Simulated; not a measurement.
Equation of state of zirconium, bcc

Level of theory: DFT, revPBE, plane waves (420 eV) with PAW, scalar-relativistic. The PAW files were generated under PBE, with cores re-solved for the functional.

The cell is scaled uniformly from the relaxed one, with fractional coordinates and shape fixed. Energies are extrapolated to zero smearing, pressures are those at the given smearing. Magnetic state: spin not included.

```json
{"V (Å³/atom)": "20.550", "E − E₀ (meV/atom)": "95.8", "P (GPa)": "12.93"}
{"V (Å³/atom)": "21.484", "E − E₀ (meV/atom)": "38.2", "P (GPa)": "7.83"}
{"V (Å³/atom)": "22.418", "E − E₀ (meV/atom)": "7.8", "P (GPa)": "3.55"}
{"V (Å³/atom)": "23.352", "E − E₀ (meV/atom)": "0.2", "P (GPa)": "-0.06"}
{"V (Å³/atom)": "24.286", "E − E₀ (meV/atom)": "12.0", "P (GPa)": "-3.13"}
{"V (Å³/atom)": "25.220", "E − E₀ (meV/atom)": "40.2", "P (GPa)": "-5.73"}
{"V (Å³/atom)": "26.154", "E − E₀ (meV/atom)": "82.3", "P (GPa)": "-7.94"}
```

(1) Fit a third-order Birch-Murnaghan equation.

## Answers

(1) V₀ = 23.23 Å³/atom, B₀ = 84 GPa, B₀′ = 3.2.

Timing: 7 timed runs behind this (revPBE equation of state) needed 0.59 to 0.82 s of wall time each (median 0.65 s), on 2 threads of AMD EPYC 9R14 (Zen 4). The hosts were shared, so the times are rough. The program was a development build.
